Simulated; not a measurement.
input.yaml

```yaml
crystal:
  lattice:
    - [0.0, 2.9410952788, 2.9410952788]
    - [2.9410952788, 0.0, 2.9410952788]
    - [2.9410952788, 2.9410952788, 0.0]
  atoms:
    - { symbol: Sr, position: [0.0, 0.0, 0.0] }
hamiltonian:
  xc: lda
  pseudopotentials:
    kind: paw
    paw:
      Sr: "pseudopotentials/Sr.paw"
basis:
  ecutwfc: 420
  fft_grid_basis: typed
kpoints:
  mp_grid: { grid: [15, 15, 15], shift: [0, 0, 0] }
magnetization:
  spin_polarized: false
scf:
  occupations: { method: fermi_dirac, width: 0.1 }
output:
  stress: true
```

Output

```
Warning: the record states the generating functional pbe (its physics header spells it `PBE`), which answers neither for hamiltonian.xc's functional nor for the lda family's — results may be inconsistent (PPs are generated against a specific XC)
Engine: dft, aarch64-unknown-linux-gnu
Pseudopotentials: kind: paw
Pseudopotential: Sr, paw, valence charge 10, recommended cutoff 420 eV (normal) 
Functional definition: SPW92
  exchange = slater_x
  correlation = pw_c
Crystal: 1 atoms, lattice volume = 50.881 Å³
Basis set: ecut = 420 eV, 965 PW (Γ)
Bands: 9, of which v1, the nominal top of the filled ones, is band 5 counted from 1 (4 counted from 0)
Symmetry: 48 space group operations
Space group: Fm-3m (ITA 225), of the structure as read, at distance tolerance 3.7e-5 Å
k-points: 120 of 3375
Non-local potential: Sr, projectors of the file, l = 0: 3, l = 1: 2, l = 2: 2
PAW form: soft (Blöchl's): semilocal exchange-correlation on the pseudo side does not see the compensation charge
PAW frozen core: Sr, regenerated for the run's functional, and the local potential with it (the file was generated under x = pbe(κ = 0.804, μ = 0.2195149727645171), c = pbe(β = 0.06672455060314922))
PAW one-centre angular grid: Sr, 110 points (default); XC on 64 Gauss nodes
Initial density: superposition of atomic densities (neutral atoms: chi_scale 0, normalization atom), corrected by the library's trained network
Initial wavefunctions: pseudopotential atomic-orbital guess
Functional: x = slater, c = lda
SCF iter   1: F=—  HF=-3444.330991 eV  |F-HF|=—  |Δ(HF+E_count)|=         —  Δρ=3.40e-3  dr2=1.86e-3  ethr=1.77e-3  ⟨swp⟩=6.2  Hψ=9399  notcnv=0
SCF iter   2: F=—  HF=-3444.331120 eV  |F-HF|=—  |Δ(HF+E_count)|=   1.29e-4  Δρ=1.73e-3  dr2=5.80e-4  ethr=1.86e-5  ⟨swp⟩=2.2  Hψ=2490  notcnv=0
SCF iter   3: F=—  HF=-3444.331207 eV  |F-HF|=—  |Δ(HF+E_count)|=   8.70e-5  Δρ=2.16e-4  dr2=2.09e-5  ethr=5.80e-6  ⟨swp⟩=2.0  Hψ=1687  notcnv=0
SCF iter   4: F=—  HF=-3444.331204 eV  |F-HF|=—  |Δ(HF+E_count)|=   2.71e-6  Δρ=5.15e-5  dr2=9.69e-7  ethr=2.09e-7  ⟨swp⟩=2.0  Hψ=1693  notcnv=0
iter 5 did not close the SCF: its close was put off for the readings that it lacked (scf_convergence_deferred on its scf_iter line)
SCF iter   5: F=-3444.331204 eV  HF=-3444.331204 eV  |F-HF|=1.69e-8  |Δ(HF+E_count)|=   1.20e-7  Δρ=7.74e-6  dr2=3.52e-8  ethr=9.69e-9  ⟨swp⟩=2.6  Hψ=1832  notcnv=0
SCF iter   6: F=-3444.331204 eV  HF=-3444.331204 eV  |F-HF|=4.79e-10  |Δ(HF+E_count)|=   7.24e-9  Δρ=1.04e-6  dr2=7.55e-10  ethr=3.52e-10  ⟨swp⟩=3.0  Hψ=4254  notcnv=0
SCF 1 converged in 6 iterations: F = -3444.331204 eV  dr2 = 7.55e-10
SCF converged after 6 iterations
Free energy (F): -3444.331204 eV
Harris-Foulkes:  -3444.331204 eV  (|F-HF|=4.79e-10)
Internal energy: -3444.290917 eV  (E = F + TS)
E sigma→0 (E₀):  -3444.311060 eV
Entropy (-TS):   -0.040287 eV (-40.287 meV/atom)
Fermi energy:    5.403421 eV
--- Per-component energies (eV) ---
  E_band       = -131.411540
  E_kinetic    = 242.135841
  E_local      = -753.837651  (includes V_loc(G=0)·N_el)
  E_nonlocal   = 207.097787
  E_hartree    = 187.822600
  E_xc         = -169.425299
  E_vxc        = -158.988953  (∫ρ·V_xc dr)
  E_paw        = -2597.189535  (= ΣΔE_a)
  E_vpaw       = -43.463084  (= ΣTr[D̂ρ^β])
  E_aug_tail   = -0.000002  (compensation charges beyond the density's cutoff)
  E_ewald      = -561.188793
  E_core_change = 0.294135  (= ΣΔE_core)
  E_smearing   = -0.040287  (= −TS)
  E_closure    = -0.000000  (closes the sum)
  Σ components = -3444.331204   (vs F -3444.331204, Δ=0.00e0)
--- Stress (GPa, compression-positive) ---
       -0.534549       0.000000       0.000000
       -0.000000      -0.534549      -0.000000
       -0.000000      -0.000000      -0.534549
  P = ⅓ Tr σ = -0.5345 GPa (-5.345 kbar)
```

Time and hardware: a run of the calculation behind this took 0.73 s (wall time) on 4 threads (processor not recorded). The program was a development build.
